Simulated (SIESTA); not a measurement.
Runs of SIESTA 5.4.2 on TePt. Symmetry: P4_2/mmc, No. 131, tetragonal system. The conventional cell has a = 4.772 Å, b = 4.772 Å, c = 5.941 Å, α = 90.00°, β = 90.00°, γ = 90.00°. Pt (site symmetry mmm) has 4 Te at 2.81 Å as nearest neighbours. Te (site symmetry -4m2) has 4 Pt at 2.81 Å and 2 Te at 2.97 Å as nearest neighbours. Measurements of this composition are mostly on another form, of space group No. 166.

```csv
task,level,potentials or basis,spin,U,fixed moment (μB),k mesh,smearing,broadening (eV),window from (eV),window to (eV),energy points,diagonaliser,energy shift,other keys,gap on the mesh (eV),pressure (GPa),moment (μB)
single point,LDA,"PseudoDojo 0.4 standard (LDA files), TZP (energy shift 0.002 Ry)","collinear, antiferromagnetic start",-,0.0,5 × 5 × 4,fermi-dirac 0.05 eV,-,-,-,-,-,0.002 Ry,-,-,(a),0.00
atomic charges,PBEsol,"PseudoDojo 0.4 standard (PBEsol files), SZP (energy shift 0.002 Ry)","collinear, zero start",-,-,5 × 5 × 4,methfessel-paxton 0.001 eV,-,-,-,-,-,0.002 Ry,smearing = methfessel-paxton; width = 0.001,none,-4.3,0.00
density of states,LDA,"PseudoDojo 0.4 standard (LDA files), DZP (energy shift 0.002 Ry)","collinear, zero start",-,-,"5 × 5 × 4, shifted",fermi-dirac 0.05 eV,0.1 eV,-10 eV,10 eV,301,Divide-and-Conquer-2stage,0.002 Ry,diag = Divide-and-Conquer-2stage; kshift = 0.5,none,-7.7,0.00
band structure,RPBE+U,"PseudoDojo 0.4 standard (PBE files, fully relativistic), SZP (energy shift 0.015 Ry)","non-collinear, ferromagnetic start, SOC",Pt d U = 4.5 eV,-,4 × 4 × 4,fermi-dirac 0.05 eV,-,-,-,-,MRRR,0.015 Ry,shift = 0.015; diag = MRRR; mix = density,none,(b),0.00
single point,LDA+U,"PseudoDojo 0.4 standard (LDA files), DZP (energy shift 0.002 Ry)","collinear, random start",Pt d U = 1 eV,-,5 × 5 × 4,fermi-dirac 0.05 eV,-,-,-,-,-,0.002 Ry,-,none,-7.8,0.00
single point,LDA+U,"PseudoDojo 0.4 standard (LDA files), DZP (energy shift 0.002 Ry)","collinear, ferromagnetic start",Pt d U = 3 eV,-,5 × 5 × 4,fermi-dirac 0.05 eV,-,-,-,-,-,0.002 Ry,-,none,-7.9,0.00
```

Alike in all rows: cell as given; grid cutoff 800 Ry.

Estimate the missing entries.

(a) -8.2; (b) -5.9.

Caveats: the basis of atomic orbitals isn't converged, which shifts pressures, moduli and gaps; semicore shells carry a single zeta, which can move pressures by several GPa and volumes by a few percent (some runs); the U is typed as a test and isn't derived for this compound (some runs); short orbitals over semicore shells can move pressures by several GPa (some runs); the total moment is fixed, so each spin has its own Fermi level (some runs); the potentials were made for another functional, which shifts forces and pressure (some runs).

A k mesh can miss the band edges, and rows without SOC leave out spin-orbit coupling on Pt, Te.

A gap of «none» marks a metal or a gap under the smearing width.

Runs at the PBE level aren't shown here.

Run times: 6 timed runs behind this (inputs of 4 atoms) needed 97 s to 4.9 min of wall time each (median 2.5 min), on one thread of Arm Neoverse V1. Of these: RPBE+U band structure with spin-orbit coupling, 2.2 min; LDA single point, 2.7 min; LDA+U single point (2 runs), 4.3 to 4.9 min each. Launch command of the longest: `siesta < TePt.fdf > TePt.out 2>&1`. The times give a sense of scale, and aren't a controlled comparison. The hosts were shared, so the times are rough.
